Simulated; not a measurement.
NaHg:

```xyz
2
Lattice="3.9429 0.0000 0.0000 0.0000 3.9429 0.0000 0.0000 0.0000 3.6126" Properties=species:S:1:pos:R:3 pbc="T T T"
Na    0.0000    0.0000    0.0000
Hg    1.9714    1.9714    0.0000
```

The cell was built by a generator and needn't be a form met in nature.

| Property | Result |
| --- | --- |
| Program | unnamed code |
| Task | relaxation of cell and atoms |
| Functional | PBE |
| Potentials or basis | built-in PAW |
| Cutoff | 420 eV (not typed: the program's choice for these potentials) |
| k mesh | 7 × 7 × 7 |
| Occupations | fermi-dirac, width 0.05 eV |
| Spin | no spin polarisation |

At the start: volume 28.08 Å³/atom.

Task: Where does the relaxation end?

Result: It ends after 11 steps and the volume is 30.41 Å³/atom (+8.3 %); space group P4/mmm (No. 123, to 0.05 Å).

The path:
```tsv
step	energy change (eV)	largest force (eV/Å)	volume (Å³)
1	0.0000	0.0000	56.16
2	-0.2118	0.0000	59.98
3	-0.3136	0.0000	61.43
4	-0.3414	0.0000	61.00
5	-0.3428	0.0000	60.58
6	-0.3429	0.0000	60.30
7	-0.3430	0.0000	60.16
8	-0.3481	0.0000	60.16
9	-0.3488	0.0000	60.68
10	-0.3489	0.0000	60.82
11	-0.3490	0.0000	60.82
```

Final structure:
```cif
data_structure
_symmetry_space_group_name_H-M 'P 1'
_symmetry_Int_Tables_number 1
_cell_length_a 4.4458
_cell_length_b 4.4458
_cell_length_c 3.0772
_cell_angle_alpha 90.000
_cell_angle_beta 90.000
_cell_angle_gamma 90.000
_cell_volume 60.82
loop_
_atom_site_label
_atom_site_type_symbol
_atom_site_fract_x
_atom_site_fract_y
_atom_site_fract_z
_atom_site_occupancy
Na1 Na 0.00000 0.00000 0.00000 1
Hg1 Hg 0.50000 0.50000 0.00000 1
```

Caveat: the plane-wave basis is chosen anew once the cell has moved, so the energies of steps on either side of that aren't comparable.

The PBE cell relaxation behind this (2 atoms in its input) took 12 s of wall time on 2 threads of Arm Neoverse V2, with a peak memory of 0.34 GiB. Command: `dft run input.yaml --threads 2 --pin off --max-ram 5632MiB --backend cpu --events-out ev --progress --plain --runs-dir out`. The host was shared, and the program was a development build.
